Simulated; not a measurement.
# The perfect zigzag BAs nanoribbon (N = 4, bare edges), part 2 of 4

Wanted: the relaxed geometry and the bands of the zigzag BAs nanoribbon (N = 4, bare edges).

DFT PBE, plane waves, PAW; relaxation of a wire's period (the session's first sound run).

So far, absolute moment (μB): step 2 (the relaxed wire) 1.08.

## (3) Bands of the perfect wire

This step: DFT PBE, plane waves, PAW; channels and complex bands of a perfect wire.

At the relaxed period the Bloch states of the perfect wire are found at each energy: those that move forward count the open channels, and those that decay describe how a disturbance dies away inside the wire itself. An energy step of 0.035 eV is under the 0.039 eV that the program asks for its thermal average at 300 K.

Contents of input.yaml:

```yaml
crystal:
  lattice:
    - [16.8, 0.0, 0.0]
    - [0.0, 7.0, 0.0]
    - [0.0, 0.0, 3.3594142024]
  atoms:
    - { symbol: B, position: [0.208666908, 0.5, 0.0], spin: 0.34 }
    - { symbol: As, position: [0.440137459, 0.5, 0.0] }
    - { symbol: B, position: [0.556847116, 0.5, 0.0] }
    - { symbol: As, position: [0.799215027, 0.5, 0.0] }
    - { symbol: As, position: [0.263404937, 0.5, 0.5] }
    - { symbol: B, position: [0.38170425, 0.5, 0.5] }
    - { symbol: As, position: [0.616473647, 0.5, 0.5] }
    - { symbol: B, position: [0.733550657, 0.5, 0.5] }
magnetization:
  spin_polarized: true
kpoints:
  mp_grid: { grid: [1, 1, 24] }
  band_path: { path: ["Γ", Z], npoints: 50 }
scf:
  occupations: { method: fermi_dirac, width: 0.05 }
hamiltonian:
  xc: pbe
output:
  transmission:
    e_range: [-2, 2]
    de: 0.035
    kmesh: [1, 1]
    reduced_basis: true
    leads: [[0, 0]]
  dos: { e_range: [-5, 4] }
  write_potential: true
  write_density: true
  volumetric_format: npy
  elf: true
```

The run is started by

```bash
$ dft run input.yaml --threads 8 --pin off --max-ram 16384MiB --backend cpu --events-out ev --progress --plain --runs-dir out
```

Numbers of over 12 decimals in the logs are rounded to 6 here.

Output:

```text
[...]
Crystal: 8 atoms, lattice volume = 395.067 Å³
Basis set: ecut = 420 eV, 7721 PW (Γ)
Bands: 45, of which v1, the nominal top of the filled ones, is band 36 counted from 1 (35 counted from 0)
Symmetry: 4 space group operations
[...]
k-points: 13 of 24
[...]
Starting moments: Σ|m| = 0.34 μB on 1 of 8 sites
[...]
SCF iter   1: F=—  HF=-20044.558957 eV  |F-HF|=—  |Δ(HF+E_count)|=         —  Δρ=2.00e-2 (↑1.97e-2 ↓2.00e-2)  dr2=9.53e0  dr2_m=6.29e-2  M=0.672 μB ∫|m|=0.688 μB  β_m=1.00  ethr=3.10e-3  ⟨swp⟩=6.4  Hψ=4572  notcnv=0  defer=2
[...]
SCF iter  13: F=-20042.169417 eV  HF=-20042.169417 eV  |F-HF|=3.60e-10  |Δ(HF+E_count)|=   3.86e-9  Δρ=3.66e-7 (↑3.66e-7 ↓2.16e-7)  dr2=1.02e-9  dr2_m=2.33e-10  M=0.853 μB ∫|m|=1.074 μB  ethr=6.06e-12  ⟨swp⟩=3.4  Hψ=2858  notcnv=0
SCF 1 converged in 13 iterations: F = -20042.169417 eV  dr2 = 1.02e-9
[...]
transmission: 10 of 60 steps passed
transmission: 15 of 60 steps passed
[...]
transmission: 60 of 60 steps passed
WARN: The output density's exchange-correlation potential varies sharply where the density is thin. Do not read a vacuum level from v_tot or v_xc, or from such a field of the output density. On a cell that repeats whose density bears no net charge and no dipole along the vacuum's axis use v_es (v_loc + v_h of the components); under efield.dipole_correction with no amplitude use v_es + v_field, which holds any externa [...]
NSCF: frozen V_eff on 51 k-points
SCF converged after 13 iterations
Magnetization: 0.8530 μB (36.4265 up, 35.5735 down)
Absolute magnetization: 1.0773 μB (∫|ρ↑−ρ↓|, with the PAW one-centre terms)
[...]
Per-site moments (μB) at R_I (Å): [(0.335362, 0.789922), (-0.000210241, 0.802533), (0.00256356, 0.806738), (-0.0087726, 0.828949), (0.00223706, 0.789922), (0.046577, 0.802533), (-0.0033452, 0.806738), (-0.00748225, 0.811344)]
Free energy (F): -20042.169417 eV
[...]
Internal energy: -20042.154816 eV  (E = F + TS)
E sigma→0 (E₀):  -20042.162117 eV
Entropy (-TS):   -0.014602 eV (-1.825 meV/atom)
Fermi energy:    -0.999770 eV
[...]
--- Band table (eV; the first three rows and the last of 26) ---
  k-point 0 ↑: bands = [... 32 lower, -2.7461, -1.9909, -1.6001, -1.4501, -0.9092, 1.3473, 1.9650, 2.5691, ... 5 higher]
  k-point 1 ↑: bands = [... 32 lower, -2.8742, -1.9701, -1.7439, -1.4171, -0.9289, 1.3408, 2.1156, 2.6233, ... 5 higher]
  k-point 2 ↑: bands = [... 32 lower, -2.8278, -2.0879, -1.9077, -1.3746, -0.9911, 1.3189, 2.5315, 2.6923, ... 5 higher]
  k-point 12 ↓: bands = [... 32 lower, -1.8546, -1.8360, -1.4319, -0.1146, 0.3022, 0.3326, 0.8478, 1.1408, ... 5 higher]
--- Transmission ---
  basis      : 1031 plane waves across, 5 finite elements along
  points     : 1, standing for a mesh of 1 x 1
  filling    : by the input's occupations and mesh, since the crystals that have channels conduct as metals do. If one of these is a semiconductor, that mesh has misplaced its level
  energies   : 115 from -2.000000 to 1.990000 eV about the Fermi level, 0.035000 eV apart; the leads are filled to 0.000000 eV, and channels, transmission and decay are at -0.005000 eV
  crystal 0  : B4As4, at the sites [0, 0], period 3.3594 Å: whole cells are its period
    offset         : up to 0.0000 Å between an atom of the period and one for which it stands
    filled         : 2.8 meV under the level at which it is neutral
    channels       : 2.000000e0 up, 1.000000e0 down
    conductance    : 9.7857e13 S/m² at 300 K; may be off by some 0.0 % by where its bands' edges are placed, 0.1 % from the distance to neutral
```

Elapsed: 5.1 min, on 8 threads of Arm Neoverse V1, shared host; peak memory 3.6 GiB.

Reading the cycles: dr2 is the Hartree energy of the density residual (eV), the measure of convergence; HF is the Harris–Foulkes estimate of the energy, which meets the free energy F at convergence.

This step gave:

| Property | Result |
| --- | --- |
| channels at the energy nearest the Fermi level, spin up | 2 |
| channels at the energy nearest the Fermi level, spin down | 1 |
| conductance of the lead as this run defines it | 1.485 G₀ |
| band gap | 0 eV |

Open channels of the lead against energy, zero at the Fermi level:

```csv
energy (eV),spin up,spin down
-2.000,4,4
-1.895,5,4
-1.790,5,5
-1.685,4,5
-1.615,4,4
-1.510,4,4
-1.405,4,4
-1.300,4,4
-1.195,4,4
-1.090,4,4
-0.985,5,4
-0.915,4,4
-0.810,6,6
-0.705,6,4
-0.600,4,3
-0.495,4,3
-0.390,6,4
-0.285,2,2
-0.215,2,1
-0.110,2,1
-0.005,2,1
0.100,1,1
0.205,1,1
0.310,1,1
0.415,1,1
0.485,1,1
0.590,1,1
0.695,1,1
0.800,2,1
0.905,1,0
1.010,1,0
1.115,1,0
1.185,1,0
1.290,1,2
1.395,1,2
1.500,1,1
1.605,1,1
1.710,1,1
1.815,3,1
1.885,2,2
```

Spin up; the slowest values at each energy, most degenerate partners merged, listed up to 1.5 1/Å. Table of Im kz of the slowest decaying states by energy, zero at the Fermi level:

| energy (eV) | decay 1 (Å⁻¹) | decay 2 (Å⁻¹) | decay 3 (Å⁻¹) | decay 4 (Å⁻¹) |
| --- | --- | --- | --- | --- |
| -2.0000 | 0.156 | 0.165 | 0.212 | 0.309 |
| -1.7550 | 0.183 | 0.224 | 0.294 | 0.328 |
| -1.5100 | 0.100 | 0.203 | 0.234 | 0.268 |
| -1.2650 | 0.137 | 0.219 | 0.224 | 0.242 |
| -0.9850 | 0.121 | 0.162 | 0.225 | 0.232 |
| -0.7400 | 0.0229 | 0.0346 | 0.171 | 0.240 |
| -0.4950 | 0.0472 | 0.0647 | 0.145 | 0.243 |
| -0.2500 | 0.0780 | 0.116 | 0.133 | 0.179 |
| -0.0050 | 0.116 | 0.139 | 0.159 | 0.236 |
| 0.2400 | 0.126 | 0.143 | 0.186 | 0.214 |
| 0.4850 | 0.115 | 0.130 | 0.199 | 0.254 |
| 0.7650 | 0.0528 | 0.212 | 0.247 | 0.263 |
| 1.0100 | 0.0911 | 0.0934 | 0.221 | 0.238 |
| 1.2550 | 0.108 | 0.117 | 0.225 | 0.229 |
| 1.5000 | 0.0985 | 0.114 | 0.214 | 0.231 |
| 1.7450 | 0.051 | 0.0884 | 0.200 | 0.228 |

Spin down; the slowest values at each energy, most degenerate partners merged, listed up to 1.5 1/Å. The Im kz of the slowest decaying states by energy, zero at the Fermi level:

| energy (eV) | decay 1 (Å⁻¹) | decay 2 (Å⁻¹) | decay 3 (Å⁻¹) | decay 4 (Å⁻¹) |
| --- | --- | --- | --- | --- |
| -2.000 | 0.140 | 0.205 | 0.214 | 0.364 |
| -1.790 | 0.168 | 0.218 | 0.359 | 0.385 |
| -1.615 | 0.0563 | 0.186 | 0.227 | 0.350 |
| -1.405 | 0.109 | 0.203 | 0.236 | 0.330 |
| -1.195 | 0.140 | 0.217 | 0.243 | 0.255 |
| -0.985 | 0.0660 | 0.162 | 0.225 | 0.228 |
| -0.810 | 0.174 | 0.235 | 0.251 | 0.327 |
| -0.600 | 0.0210 | 0.0699 | 0.184 | 0.242 |
| -0.390 | 0.0916 | 0.0932 | 0.180 | 0.248 |
| -0.215 | 0.0955 | 0.134 | 0.137 | 0.145 |
| -0.005 | 0.128 | 0.155 | 0.159 | 0.253 |
| 0.205 | 0.142 | 0.164 | 0.176 | 0.251 |
| 0.415 | 0.142 | 0.163 | 0.191 | 0.248 |
| 0.590 | 0.133 | 0.155 | 0.201 | 0.244 |
| 0.800 | 0.106 | 0.130 | 0.210 | 0.238 |
| 1.010 | 0.0847 | 0.105 | 0.215 | 0.230 |
| 1.185 | 0.0427 | 0.105 | 0.209 | 0.226 |
| 1.395 | 0.0693 | 0.0917 | 0.156 | 0.229 |
| 1.605 | 0.0845 | 0.0887 | 0.224 | 0.231 |
| 1.815 | 0.0312 | 0.0662 | 0.210 | 0.231 |

The electronic bands at the labelled points (eV, zero at the Fermi level):

| point | up 34 | up 35 | up 36 | up 37 | down 33 | down 34 | down 35 | down 36 |
| --- | --- | --- | --- | --- | --- | --- | --- | --- |
| Γ | -0.99 | -0.60 | -0.45 | 0.09 | -1.68 | -0.97 | -0.61 | -0.26 |
| halfway | -1.21 | -0.55 | -0.36 | -0.26 | -1.99 | -1.15 | -0.52 | -0.23 |
| Z | -0.85 | -0.68 | -0.43 | 0.76 | -0.85 | -0.84 | -0.43 | 0.89 |

Spin density in the ca plane at fractional y = 0.500, with atoms of B and As within 0.2 Å of it.

Ten even steps from '0' (-0.01 e/Å³) to '9' (0.42 e/Å³), each cell a mean:
```
00000000000000000
00000000000000000
00000000000000000
00000000000000000
00000000000000000
00000000000000000
00000000000000000
00000000000000000
00000000000000000
00000000000000000
00000000000000000
00000000000000000
00000000000000000
00000000000000000
00000000000000000
00000001111000000
00000000000000000
21111000000001111
22100000000000012
99642100000012469
33211000000001123
00000000000000000
00000000000000000
00000000000000000
```
Columns run along c (3.4 Å), rows up along a (16.8 Å). Atoms in or near the plane, at fractional coordinates: B at (0.00, 0.21), As at (0.00, 0.44), B at (0.00, 0.56), As at (0.00, 0.80), As at (0.50, 0.26), B at (0.50, 0.38), As at (0.50, 0.62), B at (0.50, 0.73).

Valence density in the ca plane at fractional y = 0.500, with atoms of B and As within 0.2 Å of it. It is the smooth field of the valence electrons, not physical close to the nuclei.

Ten steps, logarithmic in the rise over the least value, from '_' (0 e/Å³) to '@' (23 e/Å³), each cell a mean:
```
__________________________________
__________________________________
__________________________________
====--::....____________....::--==
@@@@##++--::............::--++##@@
##**++==------::::::::------==++**
......::::::--::::::::--::::::....
______....::::--------::::....____
........::--++##%%%%##++--::......
::::::----==**%%@@@@%%**==----::::
::::----::::::::::::::::::::----::
----::::......________......::::--
####++--::....________....::--++##
@@@@##++----::::::::::::----++##@@
==----::--------::::--------::----
____......::::--------::::......__
______....::--==++++==--::....____
..::::::--==**%%@@@@%%**==--::::::
::::----------++++++++----------::
::::::::::................::::::::
....____________________________..
__________________________________
__________________________________
__________________________________
```
Columns run along c (3.4 Å), rows up along a (16.8 Å). Atoms in or near the plane, at fractional coordinates: B at (0.00, 0.21), As at (0.00, 0.44), B at (0.00, 0.56), As at (0.00, 0.80), As at (0.50, 0.26), B at (0.50, 0.38), As at (0.50, 0.62), B at (0.50, 0.73).

Electrostatic potential energy in the ca plane at fractional y = 0.500, with atoms of B and As within 0.2 Å of it. With pseudopotentials it is smooth inside the atoms' cores, unlike the true potential.

Ten even steps from '0' (-52 eV) to '9' (8 eV), each cell a mean:
```
99999999999999999
99999999999999999
99999999999999999
76678889999888766
99865788888875689
77666764334676667
88888631001368888
99888876556788889
88886568888656888
55676568998656765
00157777667777510
45678888888888765
77656788888876567
99865677667765689
66667630000367666
88888764334678888
88887666666667888
77775579999755777
00256666666666520
22468888888888642
88899999999999988
99999999999999999
99999999999999999
99999999999999999
```
Columns run along c (3.4 Å; values clipped at the 3rd and 97th percentile), rows up along a (16.8 Å). Atoms in or near the plane, at fractional coordinates: B at (0.00, 0.21), As at (0.00, 0.44), B at (0.00, 0.56), As at (0.00, 0.80), As at (0.50, 0.26), B at (0.50, 0.38), As at (0.50, 0.62), B at (0.50, 0.73).

By hand: the program gives 9.7857 × 10^13 S/m² over the cell's cross-section of 117.60 Å² = 1.176 × 10^-18 m², so one cell conducts 1.151 × 10^-4 S. Divided by G0 = 2e²/h = 7.748 × 10^-5 S this is 1.49 G0, a resistance of 8.69 kΩ.

At the computed energy nearest the Fermi level there are 2 spin-up and 1 spin-down channels, and the thermal average gives 1.49 G₀.

## (4) Another level of theory, level LDA, cutoff 420 eV

This step: DFT LDA, plane waves, PAW; bands of a perfect wire at the PBE geometry.

The atoms stay at the PBE geometry and the functional changes. At fixed atoms LDA and the gradient-corrected functionals usually give like bands; this run checks that. Against the first PBE run of this kind, the mesh along the wire has 18 points against 24.

input.yaml, the sections that differ from step 3:

```yaml
kpoints:
  mp_grid: { grid: [1, 1, 18] }
  band_path: { path: ["Γ", Z], npoints: 50 }
hamiltonian:
  xc: lda
# crystal, magnetization, scf: as in step 3
# output: removed
```

Output:

```text
[...]
Crystal: 8 atoms, lattice volume = 395.067 Å³
Basis set: ecut = 420 eV, 7721 PW (Γ)
Bands: 45, of which v1, the nominal top of the filled ones, is band 36 counted from 1 (35 counted from 0)
Symmetry: 4 space group operations
[...]
k-points: 10 of 18
[...]
Starting moments: Σ|m| = 0.34 μB on 1 of 8 sites
[...]
SCF iter   1: F=—  HF=-19688.748904 eV  |F-HF|=—  |Δ(HF+E_count)|=         —  Δρ=1.95e-2 (↑1.89e-2 ↓1.95e-2)  dr2=9.27e0  dr2_m=5.37e-2  M=0.639 μB ∫|m|=0.652 μB  β_m=1.00  ethr=3.10e-3  ⟨swp⟩=6.5  Hψ=3564  notcnv=0  defer=4
[...]
SCF iter  12: F=-19686.191654 eV  HF=-19686.191654 eV  |F-HF|=1.33e-8  |Δ(HF+E_count)|=  8.11e-10  Δρ=7.80e-7 (↑6.20e-7 ↓7.80e-7)  dr2=1.60e-8  dr2_m=1.33e-10  M=0.818 μB ∫|m|=1.020 μB  ethr=1.16e-10  ⟨swp⟩=2.3  Hψ=1708  notcnv=0
SCF 1 converged in 12 iterations: F = -19686.191654 eV  dr2 = 1.60e-8
[...]
SCF converged after 12 iterations
Magnetization: 0.8177 μB (36.4089 up, 35.5911 down)
Absolute magnetization: 1.0227 μB (∫|ρ↑−ρ↓|, with the PAW one-centre terms)
[...]
Per-site moments (μB) at R_I (Å): [(0.327108, 0.789922), (-1.6207570657529507e-5, 0.802533), (0.00155699, 0.806738), (-0.00938198, 0.828949), (0.00374841, 0.789922), (0.042475, 0.802533), (-0.00341092, 0.806738), (-0.00791243, 0.811344)]
Free energy (F): -19686.191654 eV
[...]
Internal energy: -19686.178017 eV  (E = F + TS)
E sigma→0 (E₀):  -19686.184835 eV
Entropy (-TS):   -0.013638 eV (-1.705 meV/atom)
Fermi energy:    -1.202560 eV
[...]
--- Band table (eV; the first three rows and the last of 20) ---
  k-point 0 ↑: bands = [... 32 lower, -2.9847, -2.2023, -1.7855, -1.6063, -1.0880, 1.0819, 1.6722, 2.3083, ... 5 higher]
  k-point 1 ↑: bands = [... 32 lower, -3.1184, -2.1654, -2.0199, -1.5659, -1.1209, 1.0709, 1.9311, 2.4925, ... 5 higher]
  k-point 2 ↑: bands = [... 32 lower, -3.0109, -2.5587, -2.0551, -1.5186, -1.2252, 1.0297, 2.5166, 2.6004, ... 5 higher]
  k-point 9 ↓: bands = [... 32 lower, -2.0840, -2.0099, -1.6337, -0.3220, -0.3164, 0.0187, 0.5769, 0.9005, ... 5 higher]
```

The job ended after 18 s (8 threads; peak memory 1.7 GiB; 2.3 min of CPU time).

Numbers from this step:

- energy at zero smearing: -19686.1848 eV
- total moment: 0.8177 μB
- absolute moment: 1.023 μB

The electronic bands at the labelled points (eV, zero at the Fermi level):

| point | up 34 | up 35 | up 36 | up 37 | down 33 | down 34 | down 35 | down 36 |
| --- | --- | --- | --- | --- | --- | --- | --- | --- |
| Γ | -1.00 | -0.58 | -0.40 | 0.11 | -1.71 | -0.98 | -0.60 | -0.25 |
| halfway | -1.25 | -0.52 | -0.29 | -0.27 | -2.02 | -1.18 | -0.50 | -0.25 |
| Z | -0.83 | -0.60 | -0.42 | 0.65 | -0.88 | -0.81 | -0.43 | 0.88 |

Bands cross the Fermi level, as under PBE at the relaxed period, with an absolute moment of 1.02 μB a cell.

## (5) Another level of theory, level PBEsol, cutoff 420 eV

This step: DFT PBEsol, plane waves, PAW; bands of a perfect wire at the PBE geometry.

The atoms stay at the PBE geometry and the functional changes. At fixed atoms LDA and the gradient-corrected functionals usually give like bands; this run checks that. Against the first PBE run of this kind, the mesh along the wire has 18 points against 24.

input.yaml: that of step 4 with these lines changed.

```diff
@@ -22,2 +22,2 @@
 hamiltonian:
-  xc: lda
+  xc: pbesol
```

Output:

```text
[...]
Crystal: 8 atoms, lattice volume = 395.067 Å³
Basis set: ecut = 420 eV, 7721 PW (Γ)
Bands: 45, of which v1, the nominal top of the filled ones, is band 36 counted from 1 (35 counted from 0)
Symmetry: 4 space group operations
[...]
k-points: 10 of 18
[...]
Starting moments: Σ|m| = 0.34 μB on 1 of 8 sites
[...]
k-point 0 ↑: bands = [... 32 lower, -2.7968, -2.0487, -1.6306, -1.4837, -0.9434, 1.2720, 1.8525, 2.4850, ... 5 higher]
  k-point 1 ↑: bands = [... 32 lower, -2.9494, -2.0117, -1.8720, -1.4377, -0.9789, 1.2607, 2.1172, 2.6958, ... 5 higher]
  k-point 2 ↑: bands = [... 32 lower, -2.8417, -2.4164, -1.9010, -1.3876, -1.0917, 1.2186, 2.7096, 2.8011, ... 5 higher]
  k-point 9 ↓: bands = [... 32 lower, -1.9177, -1.8859, -1.4854, -0.1732, 0.1619, 0.2551, 0.7695, 1.0812, ... 5 higher]
[key lines of the parts left out:]
SCF converged after 13 iterations
Magnetization: 0.8266 μB (36.4133 up, 35.5867 down)
Free energy (F): -19855.803201 eV
Fermi energy:    -1.058819 eV
```

The job ended after 18 s (8 threads; peak memory 1.6 GiB; 2.4 min of CPU time).

Bands cross the Fermi level, as under PBE at the relaxed period, with an absolute moment of 1.07 μB a cell.

Between step 4 and this run (PBEsol PBE) the value for the absolute moment moves from 1.02 μB to 1.07 μB (+5 %).

## (6) Another level of theory, level r2SCAN, cutoff 500 eV

This step: DFT r2SCAN, plane waves, PAW; bands of a perfect wire at the PBE geometry.

The atoms stay at the PBE geometry and the functional changes. r2SCAN also reads the kinetic-energy density; it often gives larger moments and wider gaps than PBE, at a higher cost. Against the first PBE run of this kind, the cutoff is 500 eV against 420 and the mesh along the wire has 18 points against 24.

input.yaml: that of step 5 with these lines changed.

```diff
@@ -22,2 +22,2 @@
 hamiltonian:
-  xc: pbesol
+  xc: r2scan
```

Output:

```text
[...]
Crystal: 8 atoms, lattice volume = 395.067 Å³
Basis set: ecut = 500 eV, 10037 PW (Γ), exchange–correlation on 500×216×100 points (64 copies of the dense FFT grid, shifted against one another)
Bands: 45, of which v1, the nominal top of the filled ones, is band 36 counted from 1 (35 counted from 0)
Symmetry: 4 space group operations
[...]
k-points: 10 of 18
[...]
k-point 0 ↑: bands = [... 32 lower, -3.0221, -2.2298, -1.8767, -1.7504, -1.1412, 1.4120, 2.1322, 2.7539, ... 5 higher]
  k-point 1 ↑: bands = [... 32 lower, -3.1320, -2.1904, -2.1318, -1.6962, -1.1824, 1.3994, 2.4075, 2.9848, ... 5 higher]
  k-point 2 ↑: bands = [... 32 lower, -3.0182, -2.6935, -2.0726, -1.6477, -1.3102, 1.3528, 2.9426, 3.1196, ... 5 higher]
  k-point 9 ↓: bands = [... 32 lower, -2.1345, -2.0789, -1.6782, -0.2787, 0.5046, 0.8705, 0.9285, 1.2036, ... 5 higher]
[key lines of the parts left out:]
SCF converged after 13 iterations
Magnetization: 0.8717 μB (36.4358 up, 35.5642 down)
Free energy (F): -20078.677533 eV
Fermi energy:    -1.228192 eV
```

Run time: 39 s. Hardware: 8 threads; peak memory 2.5 GiB.

Electronic bands along the path, in eV, zero at the Fermi level:

```csv
point,up 34,up 35,up 36,up 37,down 33,down 34,down 35,down 36
Γ,-1.00,-0.65,-0.52,0.09,-1.69,-0.97,-0.65,-0.28
halfway,-1.20,-0.66,-0.44,-0.22,-2.04,-1.16,-0.58,-0.19
Z,-0.83,-0.79,-0.44,0.95,-0.91,-0.85,-0.45,0.95
```

Bands cross the Fermi level, as under PBE at the relaxed period, with an absolute moment of 1.18 μB a cell.

For the absolute moment, step 4 gave 1.02 μB; this run, with r2SCAN PBE and cutoff 500 eV, gives 1.18 μB (+15 %).

(Part 2 of 4 ends here.)

[Logs are printed without paths, hosts, clocks, repeated set-up lines and the standing remarks that a program may print on its own settings, such as how far it seeks lower states.]

[Hosts, paths, dates, database ids (printed as entryN), source tags and the programs' standing remarks are cut or masked in the printed files.]
